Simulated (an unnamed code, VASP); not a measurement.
Two plane-wave programs on TiO

The input INCAR:

```
ALGO     = Normal         # electronic algorithm
EDIFF    = 1E-6           # SCF threshold, eV
ENCUT    = 520            # plane-wave cutoff, eV
GGA      = PE             # functional
ISIF     = 2              # what is computed and relaxed
ISMEAR   = -1             # smearing method
LASPH    = T              # aspherical terms in the spheres
LCHARG   = F              # write CHGCAR
LREAL    = F              # projectors in reciprocal space
LWAVE    = F              # write WAVECAR
NBANDS   = 16             # bands
NELM     = 60             # most SCF steps
PREC     = Accurate       # precision mode
SIGMA    = 0.05           # smearing width, eV
```

File KPOINTS:

```
k-points
0
Gamma
  9 9 9
```

File POSCAR:

```
TiO
1.0
    0.0000000000      2.4692916300      2.4692916300
    2.4692916300      0.0000000000      2.4692916300
    2.4692916300      2.4692916300      0.0000000000
Ti O
1 1
Direct
    0.0000000000      0.0000000000      0.0000000000
    0.2500000000      0.2500000000      0.2500000000
```

input.yaml

```yaml
crystal:
  lattice:
    - [0.0, 2.46929163, 2.46929163]
    - [2.46929163, 0.0, 2.46929163]
    - [2.46929163, 2.46929163, 0.0]
  atoms:
    - { symbol: Ti, position: [0.0, 0.0, 0.0] }
    - { symbol: O, position: [0.25, 0.25, 0.25] }
hamiltonian:
  xc: pbe
  pseudopotentials: { kind: paw }
kpoints:
  mp_grid: { grid: [9, 9, 9] }
scf:
  occupations: { method: fermi_dirac, width: 0.05 }
output:
  forces: true
  stress: true
  eigenvalues: true
  write_density: true
  write_potential: true
  elf: true
  volumetric_format: npy
```

The cell comes from a database or a generator and needn't be the stable form of this composition.

Alike in both runs: task single point; functional PBE; k mesh 9 × 9 × 9; occupations fermi-dirac, width 0.05 eV; no spin polarisation.

```csv
,VASP,unnamed code
version,VASP 6.6.1,unnamed code
potentials or method,"VASP PAW PBE potentials, release 64 (Ti_sv, O)",unnamed-code PAW
plane-wave cutoff (eV),520,420
valence electrons in the cell,18,18
```

VASP gave:

| Item | Value |
| --- | --- |
| gap on the k mesh at the Fermi level (eV) | none |
| pressure (GPa) | -21.3 |

Q: Which values does the unnamed code return?

A: gap on the k mesh at the Fermi level (eV): none; pressure (GPa): -21.5.

A gap of «none» marks a metal or a gap that the smearing closes. The functional is the same, so the differences come from potentials, cutoffs and numerics.

Caveats: so large a pressure means that the cell lies far from this level's equilibrium, or that cutoff or potentials fall short; semilocal functionals often make such compounds metallic where correlation or magnetic order opens a gap, which also shifts bond lengths; the pressure holds a Pulay correction of +0.4 GPa for the finite cutoff (unnamed code).

Cost of the runs:

|  | VASP | unnamed code |
| --- | --- | --- |
| wall time | not given | 1.2 s |
| run on | 1 core | 1 thread |
| processor | Intel Xeon 6975P-C (Granite Rapids) | Intel Xeon at 2.3 GHz |
| launch command | `mpirun -np 1 vasp_std > vasp.out` | `dft run input.yaml --threads 1 --pin off --max-ram 3584MiB --backend cpu --events-out ev --progress --plain --runs-dir out` |

Each time is that of a single run on a host shared with other jobs, which can slow it. A run may also have computed things that aren't shown. The unnamed code was a development build. These times show the scale of the cost.
